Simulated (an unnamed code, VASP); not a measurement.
## Cross-check of Sb between VASP and the unnamed code

One calculation is typed for both programs; each brings its own data sets. How far apart do they land? The cell is taken from a series of runs on this material, whose earlier steps may have relaxed, scaled, displaced or heated it; both programs get it as it stands. Other levels of theory on this material are compared in a session of their own.

Main program and level: unnamed code; plane waves, with VASP 6.6.1 beside it; PBE, spin-orbit coupling.

## (1) The structure

The cell holds 2 atoms: 2 Sb. Cell: a = 4.081 Å, b = 4.081 Å, c = 26.500 Å, α = 90.0°, β = 90.0°, γ = 120.0°. Vacuum lies along c.

As a file:

```xyz
2
Lattice="4.0806 0.0000 0.0000 -2.0403 3.5339 0.0000 0.0000 0.0000 26.5000" Properties=species:S:1:pos:R:3
Sb    0.0000    2.3560   14.0713
Sb    2.0403    1.1780   12.4287
```

## (2) VASP: single point, PBE, spin-orbit coupling

With cell and atoms fixed, the geometry can't cause a difference; cores, projectors, grids and the points listed under the comparison can.

Lines of VASP's logs that name or quote its potential files are left out.

The input, INCAR:

```
SYSTEM = Sb
PREC = Accurate
ENCUT = 400
EDIFF = 1E-06
NELM = 200
ISMEAR = -1
SIGMA = 0.02
LREAL = .FALSE.
ALGO = Normal
GGA = PE
LNONCOLLINEAR = .TRUE.
MAGMOM = 0 0 0 0 0 0
NBANDS = 22
GGA_COMPAT = .FALSE.
LASPH = .TRUE.
LSORBIT = .TRUE.
LORBIT = 11
LWAVE = .FALSE.
LCHARG = .FALSE.
ISIF = 2
LDIPOL = .TRUE.
IDIPOL = 3
DIPOL = 0.5 0.5 0.5
LVHAR = .TRUE.
EFERMI = MIDGAP
NELMDL = -8
KPAR = 2
```

The input, POSCAR:

```
Sb
1.0
    4.0806411415      0.0000000000      0.0000000000
   -2.0403205707      3.5339388922      0.0000000000
    0.0000000000      0.0000000000     26.5000000000
Sb
2
Direct
    0.3333333333      0.6666666667      0.5309915314
    0.6666666666      0.3333333334      0.4690084686
```

The input, KPOINTS:

```
Automatic mesh
0
Gamma
6 6 1
0 0 0
```

The projector-augmented-wave data sets are Sb (PBE family, release 64).

Launch:

```bash
mpirun -np 2 vasp_ncl
```

Numbers of over 12 decimals in the logs are rounded to 6 here.

Log:

```text
[banner, memory and clock lines left out]
running    2 mpi-ranks, on    1 nodes
 distrk:  each k-point on    1 cores,    2 groups
 distr:  one band on    1 cores,    1 groups

 POSCAR found type information on POSCAR Sb
 POSCAR found :  1 types and       2 ions
 LDA part: xc-table for (Slater+PW92), standard interpolation
 POSCAR, INCAR and KPOINTS ok, starting setup
 FFT: planning ... GRIDC
 FFT: planning ... GRID_SOFT
 FFT: planning ... GRID
 WAVECAR not read
 entering main loop
       N       E                     dE             d eps       ncg     rms          rms(c)
DAV:   1     0.541346657932E+02    0.54135E+02   -0.20903E+03   308   0.456E+02
DAV:   2    -0.188033464198E+01   -0.56015E+02   -0.51142E+02   468   0.914E+01
DAV:   3    -0.808868296554E+01   -0.62083E+01   -0.61710E+01   450   0.354E+01
DAV:   4    -0.825292569031E+01   -0.16424E+00   -0.16409E+00   408   0.720E+00
DAV:   5    -0.825951134812E+01   -0.65857E-02   -0.65856E-02   478   0.158E+00
DAV:   6    -0.825958948176E+01   -0.78134E-04   -0.78134E-04   430   0.141E-01
DAV:   7    -0.825959282927E+01   -0.33475E-05   -0.33475E-05   460   0.254E-02
DAV:   8    -0.825959295120E+01   -0.12194E-06   -0.12187E-06   376   0.352E-03    0.352E+00
DAV:   9    -0.822949288679E+01    0.30100E-01   -0.13800E-02   356   0.621E-01    0.217E+00
DAV:  10    -0.821538542527E+01    0.14107E-01   -0.91228E-03   370   0.519E-01    0.129E+00
DAV:  11    -0.820984650846E+01    0.55389E-02   -0.98409E-03   364   0.542E-01    0.830E-02
DAV:  12    -0.820970097650E+01    0.14553E-03   -0.10201E-03   374   0.168E-01    0.287E-02
DAV:  13    -0.820955780960E+01    0.14317E-03   -0.15034E-04   414   0.662E-02    0.166E-02
DAV:  14    -0.820953695588E+01    0.20854E-04   -0.30131E-05   382   0.240E-02    0.108E-02
DAV:  15    -0.820956310608E+01   -0.26150E-04   -0.31795E-05   354   0.211E-02    0.717E-03
DAV:  16    -0.820964338327E+01   -0.80277E-04   -0.19919E-05   366   0.169E-02    0.426E-03
DAV:  17    -0.820972652681E+01   -0.83144E-04   -0.94224E-06   360   0.130E-02    0.236E-03
DAV:  18    -0.820975679307E+01   -0.30266E-04   -0.87636E-07   358   0.385E-03    0.140E-03
DAV:  19    -0.820978008124E+01   -0.23288E-04   -0.79506E-07   314   0.309E-03    0.979E-04
DAV:  20    -0.820979693370E+01   -0.16852E-04   -0.42703E-07   348   0.185E-03    0.505E-04
DAV:  21    -0.820980866659E+01   -0.11733E-04   -0.59894E-07   316   0.205E-03    0.198E-04
DAV:  22    -0.820981303492E+01   -0.43683E-05   -0.74338E-08   286   0.814E-04    0.141E-04
DAV:  23    -0.820981542003E+01   -0.23851E-05   -0.58627E-08   300   0.612E-04    0.593E-05
DAV:  24    -0.820981630595E+01   -0.88592E-06   -0.25792E-08   286   0.394E-04
   1 F= -.82098163E+01 E0= -.82098163E+01  d E =-.776284E-11  mag=    -0.0000     0.0000    -0.0000
```

Hardware: 2 MPI ranks of AMD EPYC 9R45 (Zen 5), shared host.

OUTCAR, selected parts (step 2):

```text
ion  position               nearest neighbor table
   1  0.333  0.667  0.531-   2 2.87   2 2.87   2 2.87
   2  0.667  0.333  0.469-   1 2.87   1 2.87   1 2.87

  LATTYP: Found a hexagonal cell.
 ALAT       =     4.0806411415
 C/A-ratio  =     6.4940775435

 Subroutine GETGRP returns: Found 12 space group operations
 (whereof 12 operations were pure point group operations)

The static configuration has the point symmetry D_3d.

 Found      7 irreducible k-points:

   k-points           NKPTS =      7   k-points in BZ     NKDIM =      7   number of bands    NBANDS=     22

   dimension x,y,z NGX =    28 NGY =   28 NGZ =  180
   dimension x,y,z NGXF=    56 NGYF=   56 NGZF=  360

   ENCUT  =  400.0 eV  29.40 Ry    5.42 a.u.   6.65  6.65 43.21*2*pi/ulx,y,z

   NELECT =      10.0000    total number of electrons

 k-points in reciprocal lattice and weights: Automatic mesh
   0.00000000  0.00000000  0.00000000       0.028
   0.16666667 -0.00000000  0.00000000       0.167
   0.33333333  0.00000000  0.00000000       0.167
   0.50000000  0.00000000  0.00000000       0.083
   0.16666667  0.16666667  0.00000000       0.167
   0.33333333  0.16666667  0.00000000       0.333
   0.33333333  0.33333333  0.00000000       0.056

 dipolmoment           0.000000      0.000000      0.000000 electrons x Angstroem

 average (electrostatic) potential at core
       1 -95.2399       2 -95.2399

 E-fermi :  -2.2200

 k-point     1 :       0.0000    0.0000    0.0000
  band No.  band energies     occupation
    ...
      6      -3.8297      1.00000
      7      -3.0749      1.00000
      8      -3.0749      1.00000
      9      -2.6988      1.00000
     10      -2.6988      1.00000
     11      -1.4053      0.00000
     12      -1.4053      0.00000
     13      -0.3628      0.00000
     14      -0.3628      0.00000
     15       0.0847      0.00000
    ...

 k-point     2 :       0.1667   -0.0000    0.0000
  band No.  band energies     occupation
    ...
      6      -4.8734      1.00000
      7      -3.7287      1.00000
      8      -3.7287      1.00000
      9      -3.3403      1.00000
     10      -3.3403      1.00000
     11      -1.2281      0.00000
     12      -1.2281      0.00000
     13       0.2529      0.00000
     14       0.2529      0.00000
     15       0.4780      0.00000
    ...

 k-point     3 :       0.3333    0.0000    0.0000
  band No.  band energies     occupation
    ...
      6      -6.1045      1.00000
      7      -4.3699      1.00000
      8      -4.3699      1.00000
      9      -3.7787      1.00000
     10      -3.7787      1.00000
     11      -1.7412      0.00000
     12      -1.7412      0.00000
     13       0.0615      0.00000
     14       0.0615      0.00000
     15       0.6417      0.00000
    ...

  Total        0.5620377      0.5620377      0.2266417      0.0000000      0.0000000      0.0000000
  in kB        2.3563659      2.3563659      0.9502046      0.0000000      0.0000000      0.0000000
  external PRESSURE =       1.8876455 kB  Pullay stress =       0.0000000 kB

  energy-cutoff  :      400.00
  volume of cell :      382.15
      direct lattice vectors                 reciprocal lattice vectors
     4.080641142  0.000000000  0.000000000     0.245059530  0.141485186  0.000000000
    -2.040320571  3.533938892  0.000000000     0.000000000  0.282970371  0.000000000
     0.000000000  0.000000000 26.500000000     0.000000000  0.000000000  0.037735849

 POSITION                                       TOTAL-FORCE (eV/Angst)
 -----------------------------------------------------------------------------------
     -0.00000      2.35596     14.07128         0.000000     -0.000000      0.140451
      2.04032      1.17798     12.42872         0.000000      0.000000     -0.140451
 -----------------------------------------------------------------------------------
    total drift:                                0.000000     -0.000000      0.000000

  FREE ENERGIE OF THE ION-ELECTRON SYSTEM (eV)
  ---------------------------------------------------
  free  energy   TOTEN  =        -8.2098163059 eV

  energy  without entropy=       -8.2098163059  energy(sigma->0) =       -8.20981631

 vacuum level on the upper side and lower side of the slab         1.802         1.802

 Spin-Orbit-Coupling matrix elements
 Ion:    1  E_soc:     -0.1299591
 Ion:    2  E_soc:     -0.1299591

 total charge
# of ion       s       p       d       tot
------------------------------------------
    1        1.209   1.175   0.027   2.411
    2        1.209   1.175   0.027   2.411
--------------------------------------------------
tot          2.419   2.349   0.055   4.823

 magnetization (x)
# of ion       s       p       d       tot
------------------------------------------
    1        0.000   0.000  -0.000  -0.000
    2        0.000  -0.000  -0.000  -0.000
--------------------------------------------------
tot          0.000  -0.000  -0.000  -0.000

 magnetization (y)
# of ion       s       p       d       tot
------------------------------------------
    1        0.000  -0.000   0.000  -0.000
    2       -0.000   0.000   0.000  -0.000
--------------------------------------------------
tot          0.000  -0.000   0.000  -0.000

 magnetization (z)
# of ion       s       p       d       tot
------------------------------------------
    1        0.000   0.000   0.000   0.000
    2        0.000   0.000   0.000   0.000
--------------------------------------------------
tot          0.000   0.000   0.000   0.000

[... 3 further parts left out ...]
```

## (3) the unnamed code: single point, PBE, spin-orbit coupling

The unnamed code runs on its PAW fully relativistic soft_1 files.

The same cell, functional, mesh and smearing now go to the unnamed code, which takes its cutoff from its data sets.

The input, input.yaml:

```yaml
crystal:
  lattice:
    - [4.0806411415, 0.0, 0.0]
    - [-2.0403205707, 3.5339388922, 0.0]
    - [0.0, 0.0, 26.5]
  atoms:
    - { symbol: Sb, position: [0.3333333333, 0.6666666667, 0.5309915314] }
    - { symbol: Sb, position: [0.6666666667, 0.3333333333, 0.4690084686] }
  periodic: [true, true, false]
kpoints:
  mp_grid: { grid: [6, 6, 1] }
  band_path:
    path:
      - [0.0, 0.0, 0.0]
      - [0.5, 0.0, 0.0]
      - [0.3333333333, 0.3333333333, 0.0]
      - [0.3, 0.0, 0.0]
    npoints: 1
hamiltonian:
  xc: pbe
  pseudopotentials: { kind: paw_fr, paw: { folder: soft_1 } }
scf:
  occupations: { method: fermi_dirac, width: 0.02 }
  n_extra_bands: 8
magnetization:
  noncollinear: true
  spin_orbit: true
output:
  eigenvalues: true
  write_density: true
  write_potential: true
  elf: true
  volumetric_format: npy
```

Launch:

```bash
dft run input.yaml --threads 4 --pin off --max-ram 17510MiB --backend cpu --events-out ev --progress --plain --runs-dir out
```

Log:

```text
scf.n_extra_bands = 8 over 30 filled bands (N_el = 30.0): the run solves 38 bands
Engine: dft, aarch64-unknown-linux-gnu
Pseudopotentials: kind: paw_fr
Pseudopotential: Sb, paw, valence charge 15, recommended cutoff 420 eV (normal), soft_1/Sb.paw
Functional definition: PBE
  parameter kappa = 0.804
  parameter beta = 0.066725
  exchange = pbe_x(kappa = kappa, mu = beta*pi^2/3)
  correlation = pbe_c(beta = beta)
non-collinear run that drives no moment, with spin-orbit: no starting moment large enough to seed its density (crystal.atoms[].spin), no starting occupations that ask for one, no magnetisation constraint and no magnetic field, so the semilocal B_xc is pinned to zero
Crystal: 2 atoms, lattice volume = 382.150 Å³
Basis set: ecut = 420 eV, 7421 PW (Γ)
Bands: 38, of which v1, the nominal top of the filled ones, is band 30 counted from 1 (29 counted from 0)
Symmetry: 12 space group operations + 12 with time reversal
Magnetic group: BNS 164.86 (UNI 1316), of the structure as read, at distance tolerance 7.3e-5 Å
k-points: 7 of 36
Projection manifold: j_resolved (fully-relativistic pseudo-atomic orbitals)
Non-local potential: Sb, projectors of the file, resolved by j, l = 0: 2, l = 1: 4, l = 2: 4, l = 3: 2
PAW form: soft (Blöchl's): semilocal exchange-correlation on the pseudo side does not see the compensation charge
PAW one-centre angular grid: Sb, 590 points (default); XC on 96 Gauss nodes
Initial density: superposition of atomic densities (neutral atoms: chi_scale 0, normalization atom)
Initial wavefunctions: pseudopotential atomic-orbital guess
Functional: x = pbe(κ = 0.804, μ = 0.219515), c = pbe(β = 0.066725)
iter 1 solved again at ethr=8.27e-4 eV; its pass at ethr=3.10e-3 eV (dr2=2.48e-1 eV) is discarded
SCF iter   1: F=—  HF=-12973.825697 eV  |F-HF|=—  |Δ(HF+E_count)|=         —  Δρ=7.79e-3  dr2=2.49e-1  dr2_m=0.00e0 (ungated)  ethr=8.27e-4  |M|=0.00e0 ∫|m|=0.00e0 μB  |m|>n=0.0e0 m-floor=0.0e0 τ_xc=0.0e0  β_m=0.30  ⟨swp⟩=2.3  Hψ=1169  notcnv=0
preconditioner: auto → Resta (q_TF=auto, 1.785 Å⁻¹)  ε∞=1.6  [insulator: Δε(μ)=1.046 eV  Ē_g=8.042 eV  σ=0.020 eV  W_gap=1.00  n_scr=20 (ndim 8)  ℏωp=6.0 eV  f_vac=0.763  D(μ)=0.00/eV (n_scr^D=0)  ε∞_Penn≈1.6  vacuum switching on, ρ_ref=4.7e-3 e/Å³]
spin=Noncollinear: Resta preconditioning applied to the charge; magnetization (m_x, m_y, m_z) channels mix plain (no charge-response kernel on spin).
SCF iter   2: F=—  HF=-12973.804499 eV  |F-HF|=—  |Δ(HF+E_count)|=   2.12e-2  Δρ=5.55e-3  dr2=1.18e-1  dr2_m=0.00e0 (ungated)  ethr=8.27e-4  |M|=0.00e0 ∫|m|=0.00e0 μB  |m|>n=0.0e0 m-floor=0.0e0 τ_xc=0.0e0  β_m=0.63  ⟨swp⟩=2.4  Hψ=182  notcnv=0
SCF iter   3: F=—  HF=-12973.792422 eV  |F-HF|=—  |Δ(HF+E_count)|=   1.21e-2  Δρ=5.53e-4  dr2=5.01e-4  dr2_m=0.00e0 (ungated)  ethr=3.92e-4  |M|=0.00e0 ∫|m|=0.00e0 μB  |m|>n=0.0e0 m-floor=0.0e0 τ_xc=0.0e0  β_m=0.68  ⟨swp⟩=5.1  Hψ=264  notcnv=0  defer=4
SCF iter   4: F=—  HF=-12973.792649 eV  |F-HF|=—  |Δ(HF+E_count)|=   2.28e-4  Δρ=1.94e-4  dr2=6.72e-5  dr2_m=0.00e0 (ungated)  ethr=1.67e-6  |M|=0.00e0 ∫|m|=0.00e0 μB  |m|>n=0.0e0 m-floor=0.0e0 τ_xc=0.0e0  β_m=0.84  ⟨swp⟩=3.4  Hψ=336  notcnv=0  defer=4
SCF iter   5: F=—  HF=-12973.792692 eV  |F-HF|=—  |Δ(HF+E_count)|=   4.28e-5  Δρ=3.11e-5  dr2=3.75e-6  dr2_m=0.00e0 (ungated)  ethr=2.24e-7  |M|=0.00e0 ∫|m|=0.00e0 μB  |m|>n=0.0e0 m-floor=0.0e0 τ_xc=0.0e0  β_m=0.82  ⟨swp⟩=3.4  Hψ=279  notcnv=0  defer=4
SCF iter   6: F=—  HF=-12973.792691 eV  |F-HF|=—  |Δ(HF+E_count)|=   9.57e-7  Δρ=6.18e-6  dr2=1.48e-7  dr2_m=0.00e0 (ungated)  ethr=1.25e-8  |M|=0.00e0 ∫|m|=0.00e0 μB  |m|>n=0.0e0 m-floor=0.0e0 τ_xc=0.0e0  β_m=0.80  ⟨swp⟩=2.9  Hψ=254  notcnv=0  defer=4
SCF iter   7: F=-12973.792691 eV  HF=-12973.792691 eV  |F-HF|=1.50e-8  |Δ(HF+E_count)|=   6.87e-8  Δρ=1.47e-6  dr2=9.84e-9  dr2_m=0.00e0 (ungated)  ethr=3.33e-10  |M|=0.00e0 ∫|m|=0.00e0 μB  |m|>n=0.0e0 m-floor=0.0e0 τ_xc=0.0e0  ⟨swp⟩=12.1  Hψ=592  notcnv=0
SCF 1 converged in 7 iterations: F = -12973.792691 eV  dr2 = 9.84e-9
  greatest PAW one-centre occupation: 0.995 electrons in one spin orbital (limit 2), on the Sb atom at site 1 (counted from 0), in its partial waves of l = 2
NSCF: frozen V_eff on 4 k-points
WARN: The output density's exchange-correlation potential varies sharply where the density is thin. Do not read a vacuum level from v_tot or v_xc, or from such a field of the output density. On a cell that repeats whose density bears no net charge and no dipole along the vacuum's axis use v_es (v_loc + v_h of the components); under efield.dipole_correction with no amplitude use v_es + v_field, which holds any externa [...]
SCF converged after 7 iterations
Magnetization: |M| = 0.0000 μB,  M = (+0.0000, +0.0000, +0.0000) μB
Absolute magnetization: 0.0000 μB (∫|m|)
  site 0: m = (+0.0000, +0.0000, +0.0000) μB, |m| = 0.0000 μB  (R = 1.18 Å)
  site 1: m = (+0.0000, +0.0000, +0.0000) μB, |m| = 0.0000 μB  (R = 1.18 Å)
Free energy (F): -12973.792691 eV
Harris-Foulkes:  -12973.792691 eV  (|F-HF|=1.50e-8)
Internal energy: -12973.792691 eV  (E = F + TS)
E sigma→0 (E₀):  -12973.792691 eV
Fermi energy:    -4.003040 eV
--- Per-component energies (eV) ---
  E_band       = -756.414374
  E_kinetic    = 324.468689
  E_local      = -34462.850278  (includes V_loc(G=0)·N_el)
  E_nonlocal   = 780.873876
  E_hartree    = 16748.292262
  E_xc         = -196.599677
  E_vxc        = -179.901705  (∫ρ·V_xc dr)
  E_paw        = -9093.352034  (= ΣΔE_a)
  E_vpaw       = -715.590016  (= ΣTr[D̂ρ^β])
  E_aug_tail   = 0.000276  (compensation charges beyond the density's cutoff)
  E_ewald      = 12925.374194
  E_smearing   = -0.000000  (= −TS)
  E_closure    = 0.000000  (closes the sum)
  Σ components = -12973.792691   (vs F -12973.792691, Δ=0.00e0)
--- Band table (eV; the first three rows and the last of 7) ---
  k-point 0: bands = [... 26 lower, -4.8508, -4.8508, -4.4586, -4.4586, -3.1452, -3.1452, -2.1509, -2.1509, ... 4 higher]
  k-point 1: bands = [... 26 lower, -5.5247, -5.5247, -5.1209, -5.1209, -3.0019, -3.0019, -1.5327 (-1.5327°), -1.5327 (-1.5327°), ... 4 higher]
  k-point 2: bands = [... 26 lower, -6.1475, -6.1475, -5.5806, -5.5806, -3.5117, -3.5117, -1.7143, -1.7143, ... 4 higher]
  k-point 6: bands = [... 26 lower, -6.7301, -6.7301, -6.5507, -6.5507, -3.3413, -3.3413, -1.2705, -1.2705, ... 4 higher]
  ° read free of the cell's end (the report's vacuum.weakly_bound_levels)
```

Run time: 8.8 s. Hardware: 4 threads of Arm Neoverse V1, shared host; peak memory 1.3 GiB.

The column dr2 measures how far the density is from self-consistency, as an energy; F and HF (Harris–Foulkes) agree once it is small.

## (4) Side by side

Known differences besides the potentials themselves: spin-orbit coupling enters by fully relativistic files in the unnamed code and inside the spheres in VASP; the unnamed code cuts the interaction across the vacuum, VASP repeats the sheet with a dipole correction (LDIPOL); the data sets hold 30 valence electrons in the unnamed code (on its PAW fully relativistic soft_1 files) and 10 in VASP; the cutoff is 420 eV in the unnamed code and 400 eV in VASP. Total energies have different zeros and are not compared.

Both answers:

| quantity | unnamed code | VASP | difference |
| --- | --- | --- | --- |
| gap on the k mesh (eV) | 0.947 | 0.958 | -0.011 |

A gap on the mesh is an upper bound, since the band edges may lie between its points. Where the cell holds vacuum, a pressure given here is an average over it and none of the material.

## (5) What came out

| Quantity | Value |
| --- | --- |
| difference in gap on the k mesh (single point, PBE, spin-orbit coupling) | -0.011 eV |

The difference in gap on the k mesh is -0.011 eV (single point, PBE, spin-orbit coupling), within the 0.08 eV picked in this series as the mark of a large difference. The data sets hold unlike numbers of valence electrons (30 in the unnamed code and 10 in VASP), so part of the differences may come from the potentials. 6 further pairs of this series are not shown here. How closely two codes agree says nothing of how well the functional describes the real material.

[Lines on the potential files, build, host, timing and source positions are cut from VASP's logs without a mark.]

[Logs are printed without paths, hosts, clocks, repeated set-up lines and the standing remarks that a program may print on its own settings, such as how far it seeks lower states.]

[Hosts, paths, dates, database ids (printed as entryN), source tags and the programs' standing remarks are cut or masked in the printed files.]

[VASP runs that did not converge can be left out without a line of their own.]
